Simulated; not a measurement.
Runs of the program on ReSe2. It takes space group P-3m1 (No. 164, trigonal). Conventional cell: a = 3.721 Å, b = 3.721 Å, c = 6.002 Å, α = 90.00°, β = 90.00°, γ = 120.00°. Around Re (site symmetry -3m) lie 6 Se at 2.63 Å. Se (site symmetry 3m) is surrounded by 3 Re at 2.63 Å. The cell comes from a database or a generator and needn't be the stable form of this composition.

| level | spin | U | fixed moment (μB) | hubbard projectors | double counting | gap on the mesh (eV) | pressure (GPa) | moment (μB) | largest force (eV/Å) |
| --- | --- | --- | --- | --- | --- | --- | --- | --- | --- |
| PBE+U | collinear, ferromagnetic start | Re d U = 5 eV | - | ortho-atomic (the default) | fll (the default) | 1.16 | 1.2 | 3.00 | 0.40 |
| PBE+U | collinear, ferromagnetic start | Re d U = 7 eV | 4 | ortho-atomic (the default) | fll (the default) | - | 7.3 | 4.00 | (a) |
| PBE+U | collinear, random start | Re d U = 5 eV | - | ortho-atomic (the default) | fll (the default) | 1.16 | 1.2 | 3.00 | 0.40 |
| PBEsol+U | collinear, ferromagnetic start | Re d U = 2 eV | - | ortho-atomic (the default) | fll (the default) | none | -6.9 | (b) | 0.95 |
| PBEsol | collinear, ferromagnetic start | - | - | - | - | none | -13.7 | 0.93 | 1.34 |

Alike in all rows: task single point; potentials or basis built-in PAW; cell as given; k mesh 6 × 6 × 3; cutoff (eV) 420; smearing gaussian 0.05 eV.

**Question.** Estimate the missing entries.

**Answer.** (a) 0.65; (b) 2.75.

Caveats: this functional lacks dispersion, which binds the layers, so the pressure and a relaxed spacing across them are unreliable; the magnetic or orbital state may not be the lowest (some runs); odd divisions of the mesh miss points on the zone boundary, where band edges often lie, so the gap on the mesh can be too wide (some runs); spin-orbit coupling is left out, which moves the levels of the heavy elements (some runs); the PAW data sets come from PBE, with cores solved anew for the run's functional, which leaves a small shift of forces and pressure (some runs); the total moment is fixed, so each spin has its own Fermi level (some runs); the thresholds are loose for stress (some runs).

A k mesh can miss the band edges, and the runs leave out spin-orbit coupling on Re, Se.

A gap of «none» marks a metal or a gap under the smearing width.

Wall time of the runs with 3 atoms in the input: PBEsol single point, 3.4 s; PBEsol+U single point, 5.5 s; PBE+U single point (3 runs), 4.9 to 78 s each. They ran on 2 threads of Intel Xeon at 2.7 GHz. Launch command: `dft run input.yaml --threads 2 --pin off --max-ram 5632MiB --backend cpu --events-out ev --progress --plain --runs-dir out`. Each time covers all that its run computed. The hosts were shared, and the program was a development build.
